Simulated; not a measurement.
# MoS2: how the settings move a single-point run

Aim: see which settings change the result for MoS2, by how much, and at what cost. The cell is built on a prototype (fluorite) and needn't be the phase found in nature.

Computed with an electronic-structure code (reference: DFT, PBE, plane waves, PAW, unless a step's input says otherwise).

2 further runs of the same task are left out: 2 that didn't finish.

## 1. Starting point

It takes space group Fm-3m (No. 225, cubic). The conventional cell has a = 5.865 Å, b = 5.865 Å, c = 5.865 Å, α = 90.00°, β = 90.00°, γ = 90.00°. Mo (site symmetry m-3m) is surrounded by 8 S at 2.54 Å. S (site symmetry -43m) has 4 Mo at 2.54 Å as nearest neighbours.

As a file:

```cif
data_structure
_symmetry_space_group_name_H-M 'P 1'
_symmetry_Int_Tables_number 1
_cell_length_a 4.1470
_cell_length_b 4.1470
_cell_length_c 4.1470
_cell_angle_alpha 60.000
_cell_angle_beta 60.000
_cell_angle_gamma 60.000
_cell_volume 50.43
loop_
_atom_site_label
_atom_site_type_symbol
_atom_site_fract_x
_atom_site_fract_y
_atom_site_fract_z
_atom_site_occupancy
Mo1 Mo 0.00000 0.00000 0.00000 1
S1 S 0.25000 0.25000 0.25000 1
S2 S 0.75000 0.75000 0.75000 1
```

## 2. The reference run

input.yaml reads:

```yaml
crystal:
  lattice:
    - [0.0, 2.9323968553, 2.9323968553]
    - [2.9323968553, 0.0, 2.9323968553]
    - [2.9323968553, 2.9323968553, 0.0]
  atoms:
    - { symbol: Mo, position: [0.0, 0.0, 0.0] }
    - { symbol: S, position: [0.25, 0.25, 0.25] }
    - { symbol: S, position: [0.75, 0.75, 0.75] }
kpoints:
  mp_grid: { grid: [6, 6, 6] }
hamiltonian:
  xc: pbe
scf:
  occupations: { method: fermi_dirac, width: 0.02 }
  n_extra_bands: 4
output:
  forces: true
  stress: true
  eigenvalues: true
  write_density: true
  write_potential: true
  elf: true
  volumetric_format: npy
```

Launch:

```sh
$ dft run input.yaml --threads 4 --pin off --max-ram 3686MiB --backend cpu --events-out ev --progress --plain --runs-dir out
```

The program printed (excerpt; [...] marks lines left out):

```text
Warning: RAYON_NUM_THREADS=4 ignored (pool sized by the plan → 4); use --threads N
scf.n_extra_bands = 4 over 13 filled bands (N_el = 26.0): the run solves 17 bands
[...]
Pseudopotentials: kind: paw
Pseudopotential: Mo, paw, valence charge 14, recommended cutoff 420 eV (normal), Mo.paw
Pseudopotential: S, paw, valence charge 6, recommended cutoff 420 eV (normal), S.paw
Functional definition: PBE
[...]
Crystal: 3 atoms, lattice volume = 50.431 Å³
Basis set: ecut = 420 eV, 965 PW (Γ), exchange–correlation on 60×60×60 points (8 copies of the dense FFT grid, shifted against one another)
Bands: 17, of which v1, the nominal top of the filled ones, is band 13 counted from 1 (12 counted from 0)
Symmetry: 48 space group operations
Space group: Fm-3m (ITA 225), of the structure as read, at distance tolerance 3.7e-5 Å
k-points: 16 of 216
[...]
SCF iter   1: F=—  HF=-6760.574726 eV  |F-HF|=—  |Δ(HF+E_count)|=         —  Δρ=6.52e-3  dr2=1.19e-2  ethr=1.77e-3  ⟨swp⟩=6.0  Hψ=1522  notcnv=0
[...]
SCF iter   7: F=-6760.578689 eV  HF=-6760.578689 eV  |F-HF|=1.33e-8  |Δ(HF+E_count)|=   4.97e-8  Δρ=4.40e-6  dr2=5.15e-9  ethr=3.85e-10  ⟨swp⟩=6.3  Hψ=1772  notcnv=0
[...]
SCF converged after 7 iterations
Free energy (F): -6760.578689 eV
[...]
E sigma→0 (E₀):  -6760.574141 eV
Entropy (-TS):   -0.009097 eV (-3.032 meV/atom)
Fermi energy:    11.978768 eV
[...]
--- Forces (eV/Å), atoms counted from 1 ---
  atom   1  Mo    -0.00000000     0.00000000    -0.00000000
  atom   2  S     -0.00000000     0.00000000    -0.00000000
  atom   3  S     -0.00000000    -0.00000000     0.00000000
[...]
--- Stress (GPa, compression-positive) ---
        0.832193       0.000000      -0.000000
        0.000000       0.832193      -0.000000
       -0.000000       0.000000       0.832193
  P = ⅓ Tr σ = 0.8322 GPa (8.322 kbar)
--- Band table (eV; the first three rows and the last of 16) ---
  k-point 0: bands = ["-49.1037", "-23.1867", "-23.1867", "-23.1867", "-3.3503", "1.2236", "5.9593", "5.9593", "5.9593", "11.0107", "11.0107", "11.5058", "11.5058", "11.5058", "16.1993", "16.1993", "16.1993"]
[...]
```

It took 0.4 s on 4 threads of Arm Neoverse V2, shared host; peak memory 0.25 GiB.

## 3. Changed: ecutwfc 250

Edit input.yaml of step 2 so:

```diff
@@ -20,5 +20,3 @@
   eigenvalues: true
-  write_density: true
-  write_potential: true
-  elf: true
-  volumetric_format: npy
+basis:
+  ecutwfc: 250
```

Launch:

```sh
$ dft run input.yaml --threads 4 --pin off --max-ram 3686MiB --backend cpu --events-out ev --progress --plain --runs-dir out
```

The program printed (excerpt; [...] marks lines left out):

```text
Warning: basis.ecutwfc = 250 eV is below the records' recommended 420 eV, and the density's cutoff is lower with it unless basis.ecutrho_ratio is high enough to keep the records' density cutoff: compare with a run at a higher cutoff
Warning: RAYON_NUM_THREADS=4 ignored (pool sized by the plan → 4); use --threads N
scf.n_extra_bands = 4 over 13 filled bands (N_el = 26.0): the run solves 17 bands
[...]
[... 4 set-up lines as earlier in the session ...]
[...]
Crystal: 3 atoms, lattice volume = 50.431 Å³
Basis set: ecut = 250 eV, 459 PW (Γ), exchange–correlation on 48×48×48 points (8 copies of the dense FFT grid, shifted against one another)
Bands: 17, of which v1, the nominal top of the filled ones, is band 13 counted from 1 (12 counted from 0)
[... 1 set-up line as earlier in the session ...]
[...]
k-points: 16 of 216
[...]
SCF iter   1: F=—  HF=-6759.891280 eV  |F-HF|=—  |Δ(HF+E_count)|=         —  Δρ=1.32e-2  dr2=3.21e-2  ethr=1.77e-3  ⟨swp⟩=6.0  Hψ=1473  notcnv=0
[...]
SCF iter   6: F=-6759.891029 eV  HF=-6759.891029 eV  |F-HF|=4.59e-8  |Δ(HF+E_count)|=   9.49e-8  Δρ=1.05e-5  dr2=8.84e-8  ethr=3.85e-10  ⟨swp⟩=5.6  Hψ=1190  notcnv=0
[...]
SCF converged after 6 iterations
Free energy (F): -6759.891029 eV
[...]
E sigma→0 (E₀):  -6759.886229 eV
Entropy (-TS):   -0.009601 eV (-3.200 meV/atom)
Fermi energy:    11.985965 eV
[...]
--- Forces (eV/Å), atoms counted from 1 ---
  atom   1  Mo    -0.00000000     0.00000000     0.00000000
  atom   2  S      0.00000000    -0.00000000     0.00000000
  atom   3  S     -0.00000000     0.00000000     0.00000000
[...]
--- Stress (GPa, compression-positive) ---
        1.280236       0.000000       0.000000
       -0.000000       1.280236      -0.000000
        0.000000       0.000000       1.280236
  P = ⅓ Tr σ = 1.2802 GPa (12.802 kbar)
--- Band table (eV; the first three rows and the last of 16) ---
  k-point 0: bands = ["-49.3525", "-23.3200", "-23.3200", "-23.3200", "-3.3438", "1.2660", "5.9613", "5.9613", "5.9613", "11.0263", "11.0263", "11.5082", "11.5082", "11.5082", "16.2087", "16.2087", "16.2087"]
[...]
```

It took 0.24 s on 4 threads of Arm Neoverse V2, shared host; peak memory 0.23 GiB.

Changing the cutoff moves the energy by +229.2 meV/atom, and the pressure goes from 0.8 to 1.3 GPa. The lower cutoff gives the higher energy: the smaller basis describes the state less well. The log warns that the cutoff is under what these potentials recommend, so the shift is basis error.

## 4. Changing settings: dispersion d3bj

Edit input.yaml of step 2 so:

```diff
@@ -13,2 +13,3 @@
   xc: pbe
+  dispersion: d3bj
 scf:
@@ -20,5 +21 @@
   eigenvalues: true
-  write_density: true
-  write_potential: true
-  elf: true
-  volumetric_format: npy
```

Launch:

```sh
$ dft run input.yaml --threads 4 --pin off --max-ram 3686MiB --backend cpu --events-out ev --progress --plain --runs-dir out
```

The program printed (excerpt; [...] marks lines left out):

```text
Warning: RAYON_NUM_THREADS=4 ignored (pool sized by the plan → 4); use --threads N
scf.n_extra_bands = 4 over 13 filled bands (N_el = 26.0): the run solves 17 bands
[...]
[... 4 set-up lines as earlier in the session ...]
[...]
Crystal: 3 atoms, lattice volume = 50.431 Å³
Basis set: ecut = 420 eV, 965 PW (Γ), exchange–correlation on 60×60×60 points (8 copies of the dense FFT grid, shifted against one another)
Bands: 17, of which v1, the nominal top of the filled ones, is band 13 counted from 1 (12 counted from 0)
[... 2 set-up lines as earlier in the session ...]
k-points: 16 of 216
[...]
SCF iter   7: F=-6761.939418 eV  HF=-6761.939418 eV  |F-HF|=1.33e-8  |Δ(HF+E_count)|=   4.93e-8  Δρ=4.40e-6  dr2=5.14e-9  ethr=3.85e-10  ⟨swp⟩=3.0  Hψ=1088  notcnv=0
[...]
SCF converged after 7 iterations
Free energy (F): -6761.939418 eV
[...]
E sigma→0 (E₀):  -6761.934870 eV
Entropy (-TS):   -0.009097 eV (-3.032 meV/atom)
Fermi energy:    11.978768 eV
[...]
--- Forces (eV/Å), atoms counted from 1 ---
  atom   1  Mo    -0.00000000     0.00000000     0.00000000
  atom   2  S     -0.00000000    -0.00000000     0.00000000
  atom   3  S      0.00000000    -0.00000000    -0.00000000
[...]
--- Stress (GPa, compression-positive) ---
       -3.749150       0.000000       0.000000
        0.000000      -3.749150      -0.000000
        0.000000       0.000000      -3.749150
  P = ⅓ Tr σ = -3.7491 GPa (-37.491 kbar)
--- Band table (eV; the first three rows and the last of 16) ---
  k-point 0: bands = ["-49.1037", "-23.1867", "-23.1867", "-23.1867", "-3.3503", "1.2236", "5.9593", "5.9593", "5.9593", "11.0107", "11.0107", "11.5058", "11.5058", "11.5058", "16.1993", "16.1993", "16.1993"]
[...]
```

Run time: 0.33 s. Hardware: 4 threads of Arm Neoverse V2, shared host; peak memory 0.24 GiB.

The energy moves by -453.6 meV/atom, nearly all of it the dispersion term itself (-453.6 meV/atom); that offset belongs to the model and is no gain or loss of stability; the pressure goes from 0.8 to -3.7 GPa.

## 5. Variant: mp_grid.shift [0.5, 0.5, 0.5]

Edit input.yaml of step 2 so:

```diff
@@ -10,3 +10,3 @@
 kpoints:
-  mp_grid: { grid: [6, 6, 6] }
+  mp_grid: { grid: [6, 6, 6], shift: [0.5, 0.5, 0.5] }
 hamiltonian:
@@ -20,5 +20 @@
   eigenvalues: true
-  write_density: true
-  write_potential: true
-  elf: true
-  volumetric_format: npy
```

Launch:

```sh
$ dft run input.yaml --threads 4 --pin off --max-ram 3686MiB --backend cpu --events-out ev --progress --plain --runs-dir out
```

The program printed (excerpt; [...] marks lines left out):

```text
Warning: crystal.symmetry: narrowed to the stabiliser of the k-point mesh — unitary ops 48 → 12; excluded 36 operations that carry a point of the 6×6×6 mesh (shift [0.5, 0.5, 0.5]) off the mesh (the run samples exactly the mesh kpoints.mp_grid names, as under crystal.symmetry.detect: [...]
Warning: RAYON_NUM_THREADS=4 ignored (pool sized by the plan → 4); use --threads N
scf.n_extra_bands = 4 over 13 filled bands (N_el = 26.0): the run solves 17 bands
[...]
[... 4 set-up lines as earlier in the session ...]
[...]
Crystal: 3 atoms, lattice volume = 50.431 Å³
Basis set: ecut = 420 eV, 965 PW (Γ), exchange–correlation on 60×60×60 points (8 copies of the dense FFT grid, shifted against one another)
Bands: 17, of which v1, the nominal top of the filled ones, is band 13 counted from 1 (12 counted from 0)
Symmetry: 12 space group operations
k-points: 28 of 216
[...]
SCF iter   1: F=—  HF=-6760.575694 eV  |F-HF|=—  |Δ(HF+E_count)|=         —  Δρ=1.00e-2  dr2=6.78e-2  ethr=1.77e-3  ⟨swp⟩=6.0  Hψ=2683  notcnv=0
[...]
SCF iter   7: F=-6760.570779 eV  HF=-6760.570779 eV  |F-HF|=4.13e-8  |Δ(HF+E_count)|=   4.74e-7  Δρ=1.11e-5  dr2=8.62e-8  ethr=3.85e-10  ⟨swp⟩=6.0  Hψ=2273  notcnv=0
[...]
SCF converged after 7 iterations
Free energy (F): -6760.570779 eV
[...]
E sigma→0 (E₀):  -6760.568094 eV
Entropy (-TS):   -0.005370 eV (-1.790 meV/atom)
Fermi energy:    12.054243 eV
[...]
--- Forces (eV/Å), atoms counted from 1 ---
  atom   1  Mo    -0.00000000     0.00000000     0.00000000
  atom   2  S     -0.00029968    -0.00029968    -0.00029968
  atom   3  S      0.00029968     0.00029968     0.00029968
[...]
--- Stress (GPa, compression-positive) ---
        0.197465      -0.111005      -0.111005
       -0.111005       0.197465      -0.111005
       -0.111005      -0.111005       0.197465
  P = ⅓ Tr σ = 0.1975 GPa (1.975 kbar)
--- Band table (eV; the first three rows and the last of 28) ---
  k-point 0: bands = ["-49.0068", "-23.0978", "-23.0978", "-23.0967", "-3.3092", "1.0183", "6.0062", "6.0062", "6.1956", "10.5988", "10.5988", "11.2253", "11.8937", "11.8937", "15.4355", "15.9497", "15.9497"]
[...]
```

Wall time 0.43 s (4 threads of Arm Neoverse V2, shared host); peak memory 0.27 GiB.

Changing the k-point mesh moves the energy by +2.6 meV/atom, and the pressure goes from 0.8 to 0.2 GPa. Sampling errors of the energy have no fixed sign.

## 6. Variant: occupations.method gaussian, occupations.width 0.2

Edit input.yaml of step 2 so:

```diff
@@ -14,3 +14,3 @@
 scf:
-  occupations: { method: fermi_dirac, width: 0.02 }
+  occupations: { method: gaussian, width: 0.2 }
   n_extra_bands: 4
@@ -20,5 +20 @@
   eigenvalues: true
-  write_density: true
-  write_potential: true
-  elf: true
-  volumetric_format: npy
```

Launch:

```sh
$ dft run input.yaml --threads 4 --pin off --max-ram 3686MiB --backend cpu --events-out ev --progress --plain --runs-dir out
```

The program printed (excerpt; [...] marks lines left out):

```text
Warning: RAYON_NUM_THREADS=4 ignored (pool sized by the plan → 4); use --threads N
scf.n_extra_bands = 4 over 13 filled bands (N_el = 26.0): the run solves 17 bands
[...]
[... 4 set-up lines as earlier in the session ...]
[...]
Crystal: 3 atoms, lattice volume = 50.431 Å³
Basis set: ecut = 420 eV, 965 PW (Γ), exchange–correlation on 60×60×60 points (8 copies of the dense FFT grid, shifted against one another)
Bands: 17, of which v1, the nominal top of the filled ones, is band 13 counted from 1 (12 counted from 0)
[... 2 set-up lines as earlier in the session ...]
k-points: 16 of 216
[...]
SCF iter   6: F=-6760.618498 eV  HF=-6760.618498 eV  |F-HF|=2.00e-8  |Δ(HF+E_count)|=   7.18e-8  Δρ=5.79e-6  dr2=2.83e-8  ethr=3.85e-10  ⟨swp⟩=2.9  Hψ=1009  notcnv=0
[...]
SCF converged after 6 iterations
Free energy (F): -6760.618498 eV
[...]
E sigma→0 (E₀):  -6760.581757 eV
Entropy (-TS):   -0.073481 eV (-24.494 meV/atom)
Fermi energy:    11.996630 eV
[...]
--- Forces (eV/Å), atoms counted from 1 ---
  atom   1  Mo    -0.00000000     0.00000000     0.00000000
  atom   2  S      0.00000000    -0.00000000     0.00000000
  atom   3  S      0.00000000     0.00000000     0.00000000
[...]
--- Stress (GPa, compression-positive) ---
        0.951664       0.000000      -0.000000
        0.000000       0.951664       0.000000
        0.000000      -0.000000       0.951664
  P = ⅓ Tr σ = 0.9517 GPa (9.517 kbar)
--- Band table (eV; the first three rows and the last of 16) ---
  k-point 0: bands = ["-49.0941", "-23.1779", "-23.1779", "-23.1779", "-3.3500", "1.2238", "5.9607", "5.9607", "5.9607", "11.0152", "11.0152", "11.5061", "11.5061", "11.5061", "16.2043", "16.2043", "16.2043"]
[...]
```

Run time: 0.31 s. Hardware: 4 threads of Arm Neoverse V2, shared host; peak memory 0.25 GiB.

Changing the smearing moves the energy by -2.5 meV/atom (σ→0 values).

## 7. Variant: dr2_threshold 1.0e-12

Edit input.yaml of step 2 so:

```diff
@@ -16,2 +16,4 @@
   n_extra_bands: 4
+  convergence: { dr2_threshold: 1.0e-12 }
+  max_iter: 94
 output:
@@ -20,5 +22 @@
   eigenvalues: true
-  write_density: true
-  write_potential: true
-  elf: true
-  volumetric_format: npy
```

Launch:

```sh
$ dft run input.yaml --threads 4 --pin off --max-ram 3686MiB --backend cpu --events-out ev --progress --plain --runs-dir out
```

The program printed (excerpt; [...] marks lines left out):

```text
Warning: RAYON_NUM_THREADS=4 ignored (pool sized by the plan → 4); use --threads N
scf.n_extra_bands = 4 over 13 filled bands (N_el = 26.0): the run solves 17 bands
[...]
[... 4 set-up lines as earlier in the session ...]
[...]
Crystal: 3 atoms, lattice volume = 50.431 Å³
Basis set: ecut = 420 eV, 965 PW (Γ), exchange–correlation on 60×60×60 points (8 copies of the dense FFT grid, shifted against one another)
Bands: 17, of which v1, the nominal top of the filled ones, is band 13 counted from 1 (12 counted from 0)
[... 2 set-up lines as earlier in the session ...]
k-points: 16 of 216
[...]
SCF iter  10: F=-6760.578689 eV  HF=-6760.578689 eV  |F-HF|=3.64e-12  |Δ(HF+E_count)|=  3.64e-12  Δρ=7.42e-9  dr2=9.20e-15  ethr=1.00e-12  ⟨swp⟩=4.9  Hψ=1049  notcnv=0
[...]
SCF converged after 10 iterations
Free energy (F): -6760.578689 eV
[...]
E sigma→0 (E₀):  -6760.574141 eV
Entropy (-TS):   -0.009097 eV (-3.032 meV/atom)
Fermi energy:    11.978772 eV
[...]
--- Forces (eV/Å), atoms counted from 1 ---
  atom   1  Mo    -0.00000000     0.00000000    -0.00000000
  atom   2  S      0.00000000    -0.00000000    -0.00000000
  atom   3  S      0.00000000    -0.00000000    -0.00000000
[...]
--- Stress (GPa, compression-positive) ---
        0.832195       0.000000      -0.000000
       -0.000000       0.832195      -0.000000
        0.000000      -0.000000       0.832195
  P = ⅓ Tr σ = 0.8322 GPa (8.322 kbar)
--- Band table (eV; the first three rows and the last of 16) ---
  k-point 0: bands = ["-49.1037", "-23.1867", "-23.1867", "-23.1867", "-3.3503", "1.2236", "5.9594", "5.9594", "5.9594", "11.0107", "11.0107", "11.5058", "11.5058", "11.5058", "16.1993", "16.1993", "16.1993"]
[...]
```

Wall time 0.38 s (4 threads of Arm Neoverse V2, shared host); peak memory 0.26 GiB.

Same state: the changed convergence setting leaves the energy within 0.5 meV/atom.

## 8. All runs together

```csv
run,ending,energy change,pressure (GPa),gap (eV),force (eV/Å),cycles,time
reference,converged,0,0.8,0.00,0.00,7,0.4 s
1: ecutwfc 250,converged,+229.2 meV/atom,1.3,0.00,0.00,6,0.24 s
2: dispersion d3bj,converged,-453.6 meV/atom (offset of the dispersion model),-3.7,0.00,0.00,7,0.33 s
"3: mp_grid.shift [0.5, 0.5, 0.5]",converged,+2.6 meV/atom,0.2,0.00,0.00,7,0.43 s
"4: occupations.method gaussian, occupations.width 0.2",converged,-2.5 meV/atom (σ→0),1.0,0.00,0.00,6,0.31 s
5: dr2_threshold 1.0e-12,converged,0.0 meV/atom,0.8,0.00,0.00,10,0.38 s
```

Times don't compare one to one where runs were asked for different outputs or read a saved state (see the inputs); cycles may leave out searches for a lower state.

Residual by cycle in the longest SCF loop of each run; runs are numbered as in the table. The quantity is the density residual dr2, in eV.

```csv
cycle,reference,run 1,run 2,run 3,run 4,run 5
1,0.0119,0.0321,0.0119,0.0678,0.0132,0.0119
2,0.00126,0.00494,0.00126,0.00289,3.0e-4,0.00126
3,1.7e-4,1.1e-4,1.7e-4,0.00296,8.4e-5,1.7e-4
4,7.6e-5,1.6e-5,7.6e-5,1.3e-4,1.9e-6,7.6e-5
5,3.9e-6,1.0e-6,3.9e-6,2.1e-5,5.3e-7,3.9e-6
6,7.2e-7,8.8e-8,7.2e-7,6.9e-7,2.8e-8,7.2e-7
7,5.1e-9,-,5.1e-9,8.6e-8,-,5.2e-9
8,-,-,-,-,-,5.9e-11
9,-,-,-,-,-,1.2e-12
10,-,-,-,-,-,9.2e-15
```

Run 1 ran under the cutoff that the potentials recommend, as the log warns, so basis error is mixed into its values, and swamps them where the cutoff is far short. The reference has no spin polarisation; with Mo present, a magnetic state may lie lower.
